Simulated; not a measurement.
Method: DFT PBE, scalar-relativistic, plane waves, PAW. Each cell gets a short relaxation within its symmetry: 420 eV, a coarse mesh through Γ, smearing of 0.15 eV, at most 16 steps to 0.08 eV/Å and 0.8 GPa. No spin polarisation. Energies are free energies per atom, good to about 0.1 eV/atom between metallic cells, end volumes are rough, and groups of ends are read at 0.1 Å.

Two unrelaxed guesses for Sn₃Bi₂O₃:

A.

```
Sn Bi O
1.0
     2.28500   -6.00000    0.00000
     2.28500    6.00000    0.00000
     0.00000    0.00000   12.07000
Sn Bi O
6 4 6
Cartesian
  2.2850 -4.3860 5.3229
  2.2850 -4.3860 0.7121
  2.2850 3.6360 3.0175
  2.2850 4.3860 6.7471
  2.2850 4.3860 11.3579
  2.2850 -3.6360 9.0525
  2.2850 5.4360 4.5890
  2.2850 5.4360 1.4460
  2.2850 -5.4360 7.4810
  2.2850 -5.4360 10.6240
  2.2850 2.2968 0.8847
  2.2850 2.2968 5.1503
  2.2850 -2.2968 11.1853
  2.2850 -2.2968 6.9197
  2.2850 -3.1644 3.0175
  2.2850 3.1644 9.0525
```

B.

```
Sn Bi O
1.0
     4.28053    0.00000    0.00000
     0.00000    4.30811    0.00000
     0.00000    0.00000    8.76542
Sn Bi O
3 2 3
Cartesian
  2.1403 2.1541 2.2353
  2.1403 2.1541 6.5301
  0.0000 2.1541 4.3827
  0.0000 0.0000 2.2625
  0.0000 0.0000 6.5029
  0.0000 2.1541 0.0000
  2.1403 0.0000 4.3827
  2.1403 0.0000 0.0000
```

Problem. Which is lower as given, and which after relaxing?

Solution. As given, B is lower by 0.79 eV/atom. Relaxed, A is lower by 0.46 eV/atom, so the order turns round. A goes from Cmcm at 20.7 Å³/atom to Cmcm at 22.7 Å³/atom and gains 1.99 eV/atom. B goes from Pmmm at 20.2 Å³/atom to Pmmm at 19.8 Å³/atom and gains 0.74 eV/atom. The closest pair in A goes from Sn–Bi at 2.30 Å to Sn–O at 2.09 Å. The closest pair in B goes from Bi–O at 3.01 Å to Sn–O at 2.29 Å. At the end: counting O atoms around Bi and Sn (those within 1.25 times the shortest such distance or 1.15 times the sum of covalent radii, 1.27 where that leaves under three; a plus sign parts nearer from farther groups; the shortest distance is added where it exceeds 1.18 times the sum of covalent radii; a slash parts the counts of unlike sites), A has Sn 2+1/2+2, Bi 2+2 from 3.5 Å and B has Sn 2/4+2 from 3.3 Å, Bi 4 from 2.6 Å.

These runs have no spin–orbit coupling, which can matter for Bi.

Of two of the runs behind this (PBE cell relaxation; inputs of 8 to 16 atoms), the shorter needed 74 s of wall time and the longer 3.3 min, on one thread of Arm Neoverse V2. Launch command: `dft run input.yaml --threads 1 --pin off --max-ram 2560MiB --backend cpu --events-out ev --progress --plain --runs-dir out`. The hosts were shared, so the times are rough. The program was a development build.
